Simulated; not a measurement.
This trial cell of Sc4SiS2 was written down by chemical analogy (R-3m, No. 166). Its size is a guess.

```cif
data_structure
_symmetry_space_group_name_H-M 'P 1'
_symmetry_Int_Tables_number 1
_cell_length_a 11.3004
_cell_length_b 11.3004
_cell_length_c 11.3004
_cell_angle_alpha 18.691
_cell_angle_beta 18.691
_cell_angle_gamma 18.691
_cell_volume 129.47
loop_
_atom_site_label
_atom_site_type_symbol
_atom_site_fract_x
_atom_site_fract_y
_atom_site_fract_z
_atom_site_occupancy
Sc1 Sc 0.87100 0.87100 0.87100 1
Sc2 Sc 0.62200 0.62200 0.62200 1
Sc3 Sc 0.12900 0.12900 0.12900 1
Sc4 Sc 0.37800 0.37800 0.37800 1
Si1 Si 0.00000 0.00000 0.00000 1
S1 S 0.24600 0.24600 0.24600 1
S2 S 0.75400 0.75400 0.75400 1
```

Level of theory: DFT PBE, scalar-relativistic, plane waves, PAW. Cutoff 420 eV, Gaussian smearing, Γ-centred meshes. Cell and atoms relax first on a coarse mesh, the cell is then made exact in the group found at 0.06 to 0.08 Å, and last on a converged mesh; the steps can't lower the symmetry of their start. No spin polarisation.

A guess keeps its type if space group and coordination stay and the shape of the cell changes little (axis ratios within about 15 %, angles within 6°); the volume may change.

Question: Does this structure survive the relaxation?

Answer: It keeps its type. The symmetry stays R-3m (No. 166). The volume per atom grows by 7.0 %, from 18.5 to 19.8 Å³. The shortest distance goes from 2.53 Å (Sc–S) to 2.60 Å (Sc–S). The ratio c/a of the conventional cell changes by a factor of 1.12. Counting neighbours within 15 % of an atom's shortest distance, the start has S 6, Sc 3/6, Si 6 and the end S 6, Sc 3/6, Si 6.

Energies over the elements count from the elements' standard structures at the same level, with no fitted energy shifts.

Question: At what energy does it end?

Answer: −1.21 eV/atom.

The last run used a 12×12×12 mesh for its 7-atom cell and Gaussian smearing of 0.10 eV. The cell is a metal run without spin; a magnetic state may lie lower. The reference form of S is held partly by dispersion forces, which this level lacks. A structure relaxed within its symmetry needn't be a true minimum. Another cell of the same search, in Cmmm, lies 54 meV/atom lower, so this cell isn't the stable form at this level.

In counts of neighbours, a slash parts the counts of unlike sites.

Wall-clock times with 7 atoms in the input, where recorded: PBE single point, 2.5 min; PBE cell relaxation (3 runs), 2.9 to 21 min each. They ran on one thread of AMD EPYC (Zen 3). Launch command: `dft run input.yaml --threads 1 --pin off --max-ram 2560MiB --backend cpu --events-out ev --progress --plain --runs-dir out`. This isn't a like-for-like benchmark. The hosts were shared with other jobs. The program was a development build.
